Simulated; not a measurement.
Two free-standing sheets computed with an electronic-structure code: GaN (honeycomb monolayer, relaxed with r2SCAN, a = 3.181 Å); SiC (honeycomb monolayer, relaxed with r2SCAN, a = 3.078 Å). These are one-electron levels of isolated sheets against the vacuum level; interface dipoles and quasiparticle corrections are left out. All cells are spin-unpolarised, without nuclear motion, and some may be hypothetical.

```json
{"level": "PBE", "GaN valence top (eV)": "-5.28", "GaN conduction bottom (eV)": "-2.96", "SiC valence top (eV)": "-5.02", "SiC conduction bottom (eV)": "-2.44"}
{"level": "r2SCAN", "GaN valence top (eV)": "-5.52", "GaN conduction bottom (eV)": "-2.77", "SiC valence top (eV)": "-5.18", "SiC conduction bottom (eV)": "-2.31"}
{"level": "HSE06", "GaN valence top (eV)": "-5.99", "GaN conduction bottom (eV)": "-2.43", "SiC valence top (eV)": "-5.49", "SiC conduction bottom (eV)": "-2.11"}
{"level": "PBE0", "GaN valence top (eV)": "-6.38", "GaN conduction bottom (eV)": "-2.09", "SiC valence top (eV)": "-5.84", "SiC conduction bottom (eV)": "-1.76"}
```

Work out the band offsets of the pair with HSE06.
Valence offset: -5.49 − (-5.99) = 0.50 eV, with SiC on top. Conduction offset: |-2.43 − (-2.11)| = 0.32 eV, with GaN lower.

Which type of alignment is that, and where do carriers collect?
Type II: holes collect in SiC and electrons in GaN, across an interlayer gap of -2.43 − (-5.49) = 3.06 eV. All levels in the table give this type.

What is the lattice mismatch?
(3.078 − 3.181)/3.181 = -3.2 %, so a stack forms a moiré pattern or strains both layers.

Do the edges of GaN straddle the water redox levels at pH 0, −4.44 and −5.67 eV?
The conduction bottom, -2.43 eV, lies 2.01 eV above H⁺/H₂, and the valence top, -5.99 eV, 0.32 eV below O₂/H₂O: yes, before overpotentials and solvation.

The meshes of the hybrids are coarse, so their gaps aren't converged to the digits shown.

For some runs the program warns that the potential is rough where the density is thin, which bears on empty states near the vacuum.

Cost: 12 timed runs behind this (inputs of 2 atoms) needed 3 to 56 s of wall time each (median 8.9 s), on 2 threads of AMD EPYC 7R13 (Zen 3), plus one NVIDIA H100 GPU for 8 of the runs. For example: PBE band structure (2 runs), 3 to 4.2 s each on 2 threads; r2SCAN relaxation (2 runs), 4.9 to 16 s each on one NVIDIA H100 GPU, with 2 threads; PBE relaxation (2 runs), 6.6 to 27 s each on one NVIDIA H100 GPU, with 2 threads; PBE0 single point (2 runs), 11 to 56 s each on one NVIDIA H100 GPU, with 2 threads. This isn't a like-for-like benchmark. The hosts were shared, and the program was a development build.
